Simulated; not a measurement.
Runs of the program on TiSe. The structure is cubic, space group F-43m (No. 216). The conventional cell has a = 6.206 Å, b = 6.206 Å, c = 6.206 Å, α = 90.00°, β = 90.00°, γ = 90.00°. Ti (site symmetry -43m) has 4 Se at 2.69 Å as nearest neighbours. Se (site symmetry -43m) has 4 Ti at 2.69 Å as nearest neighbours. The cell comes from a database or a generator and needn't be the stable form of this composition.

| level | spin | U | fixed moment (μB) | gap on the mesh (eV) | pressure (GPa) | moment (μB) |
| --- | --- | --- | --- | --- | --- | --- |
| PBEsol+U | collinear, ferromagnetic start | Ti d U = 4 eV | - | 1.64 | -1.5 | 2.00 |
| PBEsol+U | collinear, random start | Ti d U = 4 eV | - | 1.64 | -1.5 | 2.00 |
| PBEsol+U | collinear, ferromagnetic start | Ti d U = 2 eV | 3 | - | -3.1 | 3.00 |
| PBEsol+U | collinear, random start | Ti d U = 2 eV | - | (b) | -3.8 | 2.00 |
| PBE+U | collinear, random start | Ti d U = 3 eV | - | 1.50 | (a) | 2.00 |

Alike in all rows: task single point; potentials or basis built-in PAW; cell as given; k mesh 5 × 5 × 5; cutoff (eV) 420; smearing gaussian 0.05 eV.

**Question.** Estimate the missing entries.

**Answer.** (a) -0.5; (b) 0.80.

Caveats: the magnetic or orbital state may not be the lowest; odd divisions of the mesh miss points on the zone boundary, where band edges often lie, so the gap on the mesh can be too wide (some runs); the PAW data sets come from PBE, with cores solved anew for the run's functional, which leaves a small shift of forces and pressure (some runs); the total moment is fixed, so each spin has its own Fermi level (some runs); the thresholds are loose for stress (some runs).

A k mesh can miss the band edges, and the runs leave out spin-orbit coupling on Se.

Wall time of the runs with 2 atoms in the input: PBEsol+U single point (4 runs), 3.8 to 9.7 s each; PBE+U single point, 11 s. They ran on 2 threads of Arm Neoverse V1. Launch command: `dft run input.yaml --threads 2 --pin off --max-ram 5632MiB --backend cpu --events-out ev --progress --plain --runs-dir out`. This isn't a like-for-like benchmark. The hosts were shared, and the program was a development build.
